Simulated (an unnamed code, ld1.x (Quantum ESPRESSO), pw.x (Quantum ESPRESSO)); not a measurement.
# Equation-of-state test of one TM potential (niobium (Nb))

Nb (Z = 41), norm-conserving Troullier–Martins (Kleinman–Bylander form), made with ld1.x (Quantum ESPRESSO) 7.5 (LDA (PW92), scalar-relativistic). Core [Kr], reference 4d4.5 5s0.5 5p0. Waves: 5s (bound): rc 3.10 bohr; 5p (bound, empty): rc 4.20 bohr; 4d (bound): rc 2.75 bohr. Local part: all-electron potential smoothed inside 2.55 bohr (lloc = -2). Core correction: a·sin(br)/r model core, default radius (core density twice the valence density).

Atomic tests: cutoffs needed: 25 Ry and 30 Ry (the cutoffs (Ry, on a coarse ladder) from which the occupation-weighted sum of valence levels, in a spherical-Bessel basis at the reference potential, stays within 10 and 1 mRy of its value at 400 Ry); ghost test: no extra level below or beside the all-electron valence levels (s, p, d, f tested) (spherical-Bessel basis up to 400 Ry, 20 bohr box); largest excitation error: -552 meV (all-electron minus pseudo) for 4d2 5s0 5p0, out of 7 test configurations.

Crystal test: fcc Nb in pw.x 7.5, no spin, 14³ k-points, Fermi–Dirac smearing 0.01 Ry, cutoffs 50/200 Ry. The reference is all-electron LAPW (unnamed code) with the same functional, mesh and smearing; V0 and B0 come from Birch–Murnaghan fits to the pressures at five volumes. Errors are pseudo minus all-electron; Δ is the rms difference of the E(V) curves that follow from these fits, minima aligned, over ±6 % about the mean V0. Mesh and smearing are coarse, so the numbers serve the comparison and aren't converged zero-temperature values; the lattice is a test structure that the element need not adopt.

```
V (Å³/atom)  P all-electron (GPa)  P pseudo (GPa)
     16.812                 10.89            7.22
     17.255                  5.41            2.15
     17.697                  0.54           -2.38
     18.139                 -3.80           -6.40
     18.582                 -7.66           -9.99
```

All-electron: a0 = 4.141 Å (V0 = 17.75 Å³/atom), B0 = 181.7 GPa.

Pseudopotential: mean pressure error (GPa): -2.96; a0 (Å): 4.118; a0 error (%): -0.55; B0 error (%): -1.5; Δ (meV/atom): 11.6. The largest radius (4.20 bohr) exceeds half the bond length (2.76 bohr), so the spheres overlap, which is one possible source of error among others. This is a poor potential for the solid. The logarithmic derivative shows an extra or strongly shifted pseudo pole above the reference energy (s near 1.10 Ry, p near 1.85 Ry).

Problem. At the middle volume, how do free energy and pressure move when the wave cutoff is lowered (ecutrho kept at four times it)?

Solution.

```tsv
cutoff (Ry)	shift of F (meV/atom)	shift of P (GPa)
22	+223.2	-12.46
30	+3.3	-0.18
40	+1.4	-0.01
```

The run at the middle volume (104 k-points, 7 iterations) took about 10 s on one core of a shared host (Neoverse-N1, 64 threads, 124 GiB, load 60).
